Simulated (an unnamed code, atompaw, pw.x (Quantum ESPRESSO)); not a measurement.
From atom to crystal: PAW (atompaw) potential for palladium

atompaw 4.2.0.5 input, output lines left out:

```
Pd 46
LDA-PW scalarrelativistic loggrid 1500 logderivrange -9 5 351
5 5 4 0 0 0
5 0 1
5 1 0
4 2 9
0 0 0
c
c
c
v
v
c
c
v
v
c
v
2
2.35 1.75 1.60 1.80
n
n
y
1.8
n
custom rrkj vanderbiltortho sinc
bessel
1.50
1.50
1.80
2.35
1.90
2.35
```

Atomic tests: cutoffs needed: 40 Ry and 70 Ry (the cutoffs (Ry, on a coarse ladder) from which the occupation-weighted sum of valence levels, in a spherical-Bessel basis at the reference potential, stays within 10 and 1 mRy of its value at 400 Ry); ghost test: no extra level below or beside the all-electron valence levels (s, p, d, f tested) (spherical-Bessel basis up to 400 Ry, 20 bohr box); lowest eigenvalue of the overlap operator: 0.11 (s channel).

Crystal test: fcc Pd in pw.x 7.5, no spin, 15³ k-points, Fermi–Dirac smearing 0.01 Ry, cutoffs 85/850 Ry. The lattice is a test structure that the element need not adopt, and mesh and smearing are coarse.

pw.x input:

```
&control
  calculation='scf', prefix='x', pseudo_dir='./', outdir='./tmp', tstress=.true., disk_io='low'
/
&system
  ibrav=0, nat=1, ntyp=1, ecutwfc=85, ecutrho=850, nbnd=17,
  occupations='smearing', smearing='fd', degauss=0.01
/
&electrons
  conv_thr=1e-09, mixing_beta=0.4, electron_maxstep=70
/
ATOMIC_SPECIES
Pd 1.0 Pd.UPF
CELL_PARAMETERS angstrom
  0.00000000 1.92348506 1.92348506
  1.92348506 0.00000000 1.92348506
  1.92348506 1.92348506 0.00000000
ATOMIC_POSITIONS crystal
Pd 0.0000 0.0000 0.0000
K_POINTS automatic
15 15 15 0 0 0
```

```bash
pw.x < Pd.scf.in > Pd.scf.out
```

**Question.** How does the run end?

**Answer.** It converges; the pressure is 0.70 GPa against -0.81 GPa from all-electron LAPW.  The log shows:

```
     unit-cell volume          =      96.0490 (a.u.)^3
     number of electrons       =        18.00
     number of Kohn-Sham states=           17
     kinetic-energy cutoff     =      85.0000  Ry
     charge density cutoff     =     850.0000  Ry
     scf convergence threshold =      1.0E-09
     Exchange-correlation= SLA PW NOGX NOGC
     number of k points=   120  Fermi-Dirac smearing, width (Ry)=  0.0100
     iteration #  1     ecut=    85.00 Ry     beta= 0.40
     total energy              =    -502.49782446 Ry
     estimated scf accuracy    <       0.09837912 Ry
     iteration #  2     ecut=    85.00 Ry     beta= 0.40
     total energy              =    -502.51501335 Ry
     estimated scf accuracy    <       0.00271520 Ry
     iteration #  3     ecut=    85.00 Ry     beta= 0.40
     total energy              =    -502.51527338 Ry
     estimated scf accuracy    <       0.00042472 Ry
     iteration #  4     ecut=    85.00 Ry     beta= 0.40
     total energy              =    -502.51531264 Ry
     estimated scf accuracy    <       0.00004166 Ry
     iteration #  5     ecut=    85.00 Ry     beta= 0.40
     total energy              =    -502.51531150 Ry
     estimated scf accuracy    <       0.00001248 Ry
     iteration #  6     ecut=    85.00 Ry     beta= 0.40
     total energy              =    -502.51531153 Ry
     estimated scf accuracy    <       0.00000086 Ry
     iteration #  7     ecut=    85.00 Ry     beta= 0.40
     total energy              =    -502.51531162 Ry
     estimated scf accuracy    <       0.00000002 Ry
     iteration #  8     ecut=    85.00 Ry     beta= 0.40
     total energy              =    -502.51531163 Ry
     estimated scf accuracy    <          4.3E-09 Ry
     iteration #  9     ecut=    85.00 Ry     beta= 0.40
     the Fermi energy is    20.2594 ev
!    total energy              =    -502.51531163 Ry
     estimated scf accuracy    <          3.2E-10 Ry
     smearing contrib. (-TS)   =      -0.00713484 Ry
     convergence has been achieved in   9 iterations
          total   stress  (Ry/bohr**3)                   (kbar)     P=        7.02
```

Run time: one of the runs behind this, made with atompaw, took 3.8 s of wall time on one thread of AMD EPYC 7R13. Launch command: `atompaw < Pd.input > Pd.log`. The machine was shared, so the time is rough.
